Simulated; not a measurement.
# Rb2O (Fm-3m): how far a G0W0 gap depends on its settings, part 2 of 2

Plane waves.

**7. Starting from r2SCAN**

input.yaml

```yaml
crystal:
  lattice:
    - [0.0, 3.3746737273, 3.3746737273]
    - [3.3746737273, 0.0, 3.3746737273]
    - [3.3746737273, 3.3746737273, 0.0]
  atoms:
    - { symbol: O, position: [0.0, 0.0, 0.0] }
    - { symbol: Rb, position: [0.25, 0.25, 0.25] }
    - { symbol: Rb, position: [0.75, 0.75, 0.75] }
kpoints:
  mp_grid: { grid: [4, 4, 4] }
hamiltonian:
  xc: r2scan
scf:
  occupations: { method: fixed }
gw:
  n_empty_bands: 289
  ecut_chi: 140
  qp_bands: [v2, c2]
  qp_kpoints: band_edges
  screening: { model: contour_deformation }
```

The run is started by

```bash
dft run input.yaml --threads 2 --pin off --max-ram 3686MiB --backend cpu --events-out ev --progress --plain --runs-dir out
```

Output, shortened:

```text
Warning: RAYON_NUM_THREADS=2 ignored (pool sized by the plan → 2); use --threads N
[...]
Pseudopotentials: kind: paw
Pseudopotential: O, paw, valence charge 6, recommended cutoff 500 eV (meta_gga), O.paw
Pseudopotential: Rb, paw, valence charge 9, recommended cutoff 500 eV (meta_gga), Rb.paw
Functional definition: r2SCAN
[...]
Crystal: 3 atoms, lattice volume = 76.864 Å³
[...]
     6    13      8.5923    -3.6427    -3.3366    -7.3854  0.8188     9.0021     8.9984  root
     6    14     11.6585    -7.8097    -3.5997   -12.0834  0.7588    12.3486    12.3325  root
     7    11      5.4061   -23.0277     4.1276   -18.3048  0.6918     4.7965     4.8108  root
     7    12      5.6670   -23.6060     4.1447   -18.9179  0.6951     5.1129     5.1236  root
     7    13      8.8956    -3.7169    -3.3496    -7.4241  0.8110     9.2563     9.2531  root
     7    14     11.6836    -6.1384    -3.8227   -10.6659  0.7942    12.3996    12.3884  root
```

Wall time 22 s (2 threads of AMD EPYC 9R45 (Zen 5), shared host); peak memory 0.78 GiB.

On its 4×4×4 mesh the gap goes from 1.82 eV (r2SCAN) to 2.59 eV, a shift of +0.77 eV, with 289 empty bands and a screening cutoff of 140 eV. The renormalisation factors Z of the two edge bands lie between 0.69 and 0.83.

**8. A plasmon pole in place of the full frequency dependence**

input.yaml, as its differences from that of step 7:

```diff
@@ -12,3 +12,3 @@
 hamiltonian:
-  xc: r2scan
+  xc: pbe
 scf:
@@ -20,2 +20,2 @@
   qp_kpoints: band_edges
-  screening: { model: contour_deformation }
+  screening: { model: godby_needs }
```

The run is started by

```bash
dft run input.yaml --threads 2 --pin off --max-ram 3686MiB --backend cpu --events-out ev --progress --plain --runs-dir out
```

Output, shortened:

```text
Warning: RAYON_NUM_THREADS=2 ignored (pool sized by the plan → 2); use --threads N
[...]
[... 4 set-up lines as earlier in the session ...]
[...]
Crystal: 3 atoms, lattice volume = 76.864 Å³
Basis set: ecut = 420 eV, 1459 PW (Γ)
[...]
     6    13      8.6409    -3.8459    -3.4483    -7.6005  0.8484     8.9478     8.9472  root
     6    14     11.3369    -8.2485    -3.5666   -12.7431  0.8127    12.2734    12.2649  root
     7    11      5.6084   -22.8563     4.2764   -17.7899  0.7451     4.8134     4.8185  root
     7    12      5.8865   -23.5144     4.3481   -18.4503  0.7421     5.1658     5.1705  root
     7    13      8.9786    -3.9729    -3.4419    -7.6583  0.8468     9.2224     9.2220  root
     7    14     11.3446    -6.2942    -3.8998   -11.1032  0.8316    12.2609    12.2539  root
```

It took 32 s on 2 threads of AMD EPYC 9R45 (Zen 5), shared host; peak memory 0.79 GiB.

With 289 empty bands and 140 eV for the screening, the 4×4×4 mesh shows 1.49 eV for PBE and 2.42 eV for the quasiparticles (+0.93 eV). The renormalisation factors Z of the two edge bands lie between 0.74 and 0.85.

**9. A finer mesh, 6×6×6**

input.yaml, as its differences from that of step 8:

```diff
@@ -10,3 +10,3 @@
 kpoints:
-  mp_grid: { grid: [4, 4, 4] }
+  mp_grid: { grid: [6, 6, 6] }
 hamiltonian:
@@ -16,6 +16,6 @@
 gw:
-  n_empty_bands: 289
-  ecut_chi: 140
+  n_empty_bands: 124
+  ecut_chi: 80
   qp_bands: [v2, c2]
   qp_kpoints: band_edges
-  screening: { model: godby_needs }
+  screening: { model: contour_deformation }
```

The run is started by

```bash
dft run input.yaml --threads 2 --pin off --max-ram 3686MiB --backend cpu --events-out ev --progress --plain --runs-dir out
```

Output, shortened:

```text
Warning: RAYON_NUM_THREADS=2 ignored (pool sized by the plan → 2); use --threads N
[...]
[... 4 set-up lines as earlier in the session ...]
[...]
Crystal: 3 atoms, lattice volume = 76.864 Å³
Basis set: ecut = 420 eV, 1459 PW (Γ)
[...]
    14    13      9.0263    -4.0336    -3.3793    -7.7482  0.7982     9.3646     9.3616  root
    14    14     11.4762    -6.1457    -3.8957   -10.9304  0.7881    12.3875    12.3652  root
    15    11      5.7799   -23.3774     4.5222   -18.2900  0.6839     5.2014     5.2147  root
    15    12      5.8959   -23.5789     4.5255   -18.5130  0.6854     5.3441     5.3555  root
    15    13      8.8833    -3.9657    -3.3588    -7.6619  0.8035     9.2236     9.2207  root
    15    14     11.3459    -6.8844    -3.7760   -11.6092  0.7753    12.3133    12.2948  root
```

It took 27 s on 2 threads of AMD EPYC 9R45 (Zen 5), shared host; peak memory 0.48 GiB.

On its 6×6×6 mesh the gap goes from 1.49 eV (PBE) to 2.29 eV, a shift of +0.80 eV, with 124 empty bands and a screening cutoff of 80 eV. The renormalisation factors Z of the two edge bands lie between 0.67 and 0.82.

**10. Norm-conserving pseudopotentials**

input.yaml, as its differences from that of step 9:

```diff
@@ -10,5 +10,6 @@
 kpoints:
-  mp_grid: { grid: [6, 6, 6] }
+  mp_grid: { grid: [4, 4, 4] }
 hamiltonian:
   xc: pbe
+  pseudopotentials: { kind: nc }
 scf:
@@ -16,4 +17,4 @@
 gw:
-  n_empty_bands: 124
-  ecut_chi: 80
+  n_empty_bands: 289
+  ecut_chi: 140
   qp_bands: [v2, c2]
```

The run is started by

```bash
dft run input.yaml --threads 2 --pin off --max-ram 3686MiB --backend cpu --events-out ev --progress --plain --runs-dir out
```

Output, shortened:

```text
Warning: RAYON_NUM_THREADS=2 ignored (pool sized by the plan → 2); use --threads N
[...]
Pseudopotentials: kind: nc
Pseudopotential: O, nc, valence charge 6, recommended cutoff 1240 eV (normal), O.nc.paw
Pseudopotential: Rb, nc, valence charge 9, recommended cutoff 630 eV (normal), Rb.nc.paw
[... 1 set-up line as earlier in the session ...]
[...]
Crystal: 3 atoms, lattice volume = 76.864 Å³
Basis set: ecut = 1240 eV, 7631 PW (Γ)
[...]
     6    13      8.7280    -3.7733    -3.4414    -7.5347  0.8073     9.0504     9.0480  root
     6    14     11.4233    -8.1951    -3.7243   -12.6920  0.7487    12.2212    12.1958  root
     7    11      5.6953   -22.8623     4.2905   -17.7929  0.6762     4.8882     4.9165  root
     7    12      5.9733   -23.5182     4.3219   -18.4513  0.6795     5.2051     5.2284  root
     7    13      9.0657    -3.9201    -3.4441    -7.6109  0.7985     9.3142     9.3125  root
     7    14     11.4312    -6.1718    -3.9845   -10.9904  0.7828    12.2863    12.2654  root
```

Wall time 44 s (2 threads of AMD EPYC 9R45 (Zen 5), shared host); peak memory 1.2 GiB.

With 289 empty bands and 140 eV for the screening, the 4×4×4 mesh shows 1.49 eV for PBE and 2.47 eV for the quasiparticles (+0.98 eV). The renormalisation factors Z of the two edge bands lie between 0.67 and 0.82.

**11. All runs side by side**

What follows sums up all 2 parts.

| start | potentials | frequencies | empty bands | cutoff (eV) | mesh | Kohn-Sham gap (eV) | G0W0 gap (eV) |
| --- | --- | --- | --- | --- | --- | --- | --- |
| PBE | PAW | full | 124 | 80 | 4×4×4 | 1.49 | 2.30 |
| PBE | PAW | full | 289 | 140 | 4×4×4 | 1.49 | 2.46 |
| PBE | PAW | full | 531 | 210 | 4×4×4 | 1.49 | 2.56 |
| HSE06 | PAW | full | 289 | 140 | 4×4×4 | 2.68 | 3.18 |
| LDA | PAW | full | 289 | 140 | 4×4×4 | 1.28 | 2.54 |
| r2SCAN | PAW | full | 289 | 140 | 4×4×4 | 1.82 | 2.59 |
| PBE | PAW | pole | 289 | 140 | 4×4×4 | 1.49 | 2.42 |
| PBE | PAW | full | 124 | 80 | 6×6×6 | 1.49 | 2.29 |
| PBE | NC | full | 289 | 140 | 4×4×4 | 1.49 | 2.47 |

Gaps are those on each run's own mesh.

**Reading.** With bands and cutoff raised together, from 124 bands at 80 eV to 531 at 210 eV, the gap moves by +0.26 eV, and on the last rung by +0.10 eV; extrapolated in 1/N from the last two rungs, the limit on this k mesh would lie near 2.7 eV. The starting point matters: against PBE, HSE06 gives +0.72 eV, LDA gives +0.08 eV, r2SCAN gives +0.13 eV. The plasmon pole changes the gap by -0.044 eV. Norm-conserving potentials change it by +0.014 eV. On the finer mesh the quasiparticle shift is +0.80 eV, against +0.81 eV on the coarse one.
